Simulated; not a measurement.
**ThCo2: reading a single point**

```
Co Th
1.0
     0.00000    3.98627    0.00000
     3.98627    0.00000    0.00000
     1.99314    1.99314   -4.84711
Co Th
2 1
Direct
  0.75000 0.25000 0.50000
  0.25000 0.75000 0.50000
  0.00000 0.00000 0.00000
```

Method: PBE, no spin polarisation; PAW, plane waves to 420 eV, 9×9×9 Γ-centred mesh, fermi-dirac occupations (width 0.1 eV), atoms fixed.

Problem. What is the formation energy?

Solution. 0.81 eV an atom against the elements' usual phases (free molecules for gases, crystals otherwise, with no correction for O₂ or N₂), so at this geometry it isn't bound against them. Relaxing would lower it.

Problem. Give the Bader charges.

Solution. Bader charges in e: Th +1.23, Co -0.61. In the mean Th gives up most and Co takes most.

Problem. What happens at the Fermi level?

Solution. It is a metal, with about 10 states/eV a cell as the mean within 0.25 eV of the Fermi level, mostly Co d (79 %).

Problem. What does the stress say?

Solution. The pressure is -18.6 GPa (compression positive), so with the atoms held at these fractions the cell would first shrink. The principal stresses -21.7, -17.0, -17.0 GPa differ, so its shape would change too.

Problem. Describe some of the short contacts.

Solution. Co–Co at 2.82 Å: least valence density 0.20 e/Å³ and ELF 0.34 there. Co–Th at 3.14 Å: least valence density 0.19 e/Å³ and ELF 0.24 there. Both are smooth PAW fields, read partly inside the augmentation spheres.

Problem. Are the atoms at rest?

Solution. The forces vanish by the symmetry of the sites.

Origin: a known structure type with other elements, at an estimated volume, so it need not be a known compound. Caveats: no spin polarisation, so a magnetic state may lie lower; atoms or cell far from equilibrium.

Timing: the run behind this (3 atoms in its input) took 13 s (wall time) on one thread (processor not recorded). The program was a development build.
